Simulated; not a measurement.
The numbers come from plane-wave PAW DFT: PBE, no spin polarisation, 420 eV, 7×7×7 Γ-centred k points, fermi-dirac occupations (width 0.0296 eV). Nothing was relaxed.

Computed maps in the lattice plane spanned by b (left to right, 4.84 Å, 15 points from zero) and c (bottom to top, 4.84 Å, 15 points from zero), 90° apart, at height 0.000 along a. The fields are smooth PAW ones with compensation charges, not the true ones near nuclei.

Valence density. Digits on a logarithmic scale: 0 up to 0.03 e/Å³, each further digit a factor of 1.6, 9 from 1.3 e/Å³ up:
```
999753222235799
998643333334689
876544444444567
554445666654445
333456899865433
223468999986432
223469999996432
223469999996432
223468999986432
333456899865433
554445666654445
876544444444567
998643333334689
999753222235799
999853222235899
```

**Question.** The cell is LaPb3. Which atoms lie within 0.2 Å of this plane, and where (fractions of b and c)?

**Answer.** La at (0.00, 0.00), Pb at (0.50, 0.50). The whole cell:
```
La Pb
1.0
     4.84457    0.00000    0.00000
     0.00000    4.84457    0.00000
     0.00000    0.00000    4.84457
La Pb
1 3
Direct
  0.00000 0.00000 0.00000
  0.00000 0.50000 0.50000
  0.50000 0.00000 0.50000
  0.50000 0.50000 0.00000
```

Origin: a known structure type with other elements, at an estimated volume, so it need not be a known compound. Caveats: f levels without a U or exact exchange are poorly placed.

Run time: the run behind this (4 atoms in its input) needed 18 s of wall time on one thread (processor not recorded). The program was a development build.
